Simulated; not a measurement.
## What a change of settings does to a run on PdBr2

The cell was built from the fluorite type and relaxed in the same program, and has space group Fm-3m; it needn't be a known or the stable phase.

First run: DFT, PBE, all-electron PAW with datasets made for the crystal, scalar-relativistic.

Command: `dft run input.yaml --threads 1 --pin off --max-ram 3072MiB --backend cpu --events-out ev --progress --plain --runs-dir out` The run took 21 s on 1 thread of Intel(R) Xeon(R) Platinum 8488C (Sapphire Rapids), on a shared host, peak memory 0.59 GiB.

```yaml
crystal:
  lattice:
    - [0.0, 3.3230358296, 3.3230358296]
    - [3.3230358296, 0.0, 3.3230358296]
    - [3.3230358296, 3.3230358296, 0.0]
  atoms:
    - { symbol: Pd, position: [0.0, 0.0, 0.0] }
    - { symbol: Br, position: [0.25, 0.25, 0.25] }
    - { symbol: Br, position: [0.75, 0.75, 0.75] }
kpoints:
  mp_grid: { grid: [12, 12, 12] }
  band_path:
    path:
      - [0.0, 0.0, 0.0]
      - [0.5, 0.0, 0.5]
      - [0.625, 0.25, 0.625]
      - [0.375, 0.375, 0.75]
      - [0.0, 0.0, 0.0]
      - [0.5, 0.5, 0.5]
      - [0.5, 0.25, 0.75]
      - [0.5, 0.0, 0.5]
    npoints: 8
scf:
  occupations: { method: fermi_dirac, width: 0.03 }
hamiltonian:
  xc: pbe
  pseudopotentials: { kind: all_electron, datasets: crystal }
output:
  forces: true
  stress: true
  eigenvalues: true
  efg: { contact_densities: true }
```

Result: converged; pressure -0.04 GPa; no gap on the k mesh; 9 SCF iterations.

Spin polarisation is left out, and whether a magnetic state lies lower isn't shown here.

The input is then changed:

```diff
@@ -26,4 +26,5 @@
   xc: pbe
   pseudopotentials: { kind: all_electron, datasets: crystal }
+  hubbard: { sites: [{ species: Pd, l: d, u_eff: 3.0 }], double_counting: fll }
 output:
   forces: true
```

Q: Predict the outcome of the changed run.

A: It was refused before any iteration. The program says:
```
Error: 2 input errors — fix all and re-run
  2. hamiltonian.pseudopotentials.datasets: crystal with hamiltonian.hubbard without hamiltonian.hubbard.projectors: augmentation-sphere — beside datasets made for the crystal a Hubbard term projects on shells inside the augmentation spheres: set hamiltonian.hubbard.projectors: augmentation-sphere, with a U that was fitted under it, at the same cutoff radius
```
